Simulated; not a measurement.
Three rocksalt compounds, relaxed with r2SCAN in a plane-wave code. (Simulation; spin polarisation is off.)

```
compound  a (Å)
     NaF  4.594
     NaH  4.795
     CdO  4.706
```

What is the misfit strain of a coherent NaF film on CdO?
ε∥ = (a_sub − a_film)/a_film = (4.706 − 4.594)/4.594 = +2.44 %: the film is in tension in the plane. At this size it stays coherent only while very thin.

By Vegard's law, which share x of NaH in (NaF)₁₋ₓ(NaH)ₓ matches the substrate?
(1 − x) × 4.594 + x × 4.795 = 4.706 gives x = (4.706 − 4.594)/(4.795 − 4.594) = 0.557.

Timing: 12 timed runs behind this (inputs of 2 atoms) took 0.71 to 6.5 s of wall time each (median 3.2 s), on 2 to 4 threads of Arm Neoverse N1 or Arm Neoverse V1. The hosts were shared with other jobs. The program was a development build.
